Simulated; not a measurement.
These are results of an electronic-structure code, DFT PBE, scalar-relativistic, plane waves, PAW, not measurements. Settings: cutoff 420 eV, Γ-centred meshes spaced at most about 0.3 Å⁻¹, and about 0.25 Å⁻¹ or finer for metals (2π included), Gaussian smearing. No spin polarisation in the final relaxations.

All energies are static (0 K, no zero-point motion).

Two relaxed structures of Sc₂AlN₃:

A.

Space group P4/mmm (No. 123). a = 2.726 Å, b = 2.726 Å, c = 8.199 Å, α = 90.00°, β = 90.00°, γ = 90.00°
```csv
atom,site,symmetry,x,y,z
Sc,2g,4mm,0.0000,0.0000,0.3308
Al,1a,4/mmm,0.0000,0.0000,0.0000
N,2h,4mm,0.5000,0.5000,0.1565
N,1d,4/mmm,0.5000,0.5000,0.5000
```

B.

Space group P-6m2 (No. 187). a = 3.350 Å, b = 3.350 Å, c = 7.726 Å, α = 90.00°, β = 90.00°, γ = 120.00°
```json
{"atom": "Sc", "site": "2i", "symmetry": "3m.", "x": "0.6667", "y": "0.3333", "z": "0.8275"}
{"atom": "Al", "site": "1b", "symmetry": "-6m2", "x": "0.0000", "y": "0.0000", "z": "0.5000"}
{"atom": "N", "site": "1a", "symmetry": "-6m2", "x": "0.0000", "y": "0.0000", "z": "0.0000"}
{"atom": "N", "site": "1d", "symmetry": "-6m2", "x": "0.3333", "y": "0.6667", "z": "0.5000"}
{"atom": "N", "site": "1c", "symmetry": "-6m2", "x": "0.3333", "y": "0.6667", "z": "0.0000"}
```

Task: Which would you expect to be lower, and how large is the difference?

Result: A is lower, by 0.36 eV/atom. A has Sc and Al ordered on caesium chloride sites, space group P4/mmm (No. 123), 10.2 Å³/atom and no gap on its mesh; B has space group P-6m2 (No. 187), 12.5 Å³/atom and no gap. Counting N atoms around Al and Sc (those within 1.25 times the shortest such distance or 1.15 times the sum of covalent radii; the shortest distance is added where it is long for a bond), A has Sc 8, Al 8 from 2.3 Å and B has Sc 6, Al 3. The denser one is the lower, and pressure would at first widen the difference. Both come from invented guesses. A third cell relaxed alike, in P-3m1, lies 1.15 eV/atom below the lower of the two.

Cells relaxed within their symmetry can be saddle points.

Cost: 3 of the runs behind this (PBE cell relaxation; inputs of 6 atoms) took 35 to 85 s of wall time each, on one thread of Arm Neoverse V2. Launch command: `dft run input.yaml --threads 1 --pin off --max-ram 2560MiB --backend cpu --events-out ev --progress --plain --runs-dir out`. The hosts were shared with other jobs. The program was a development build.
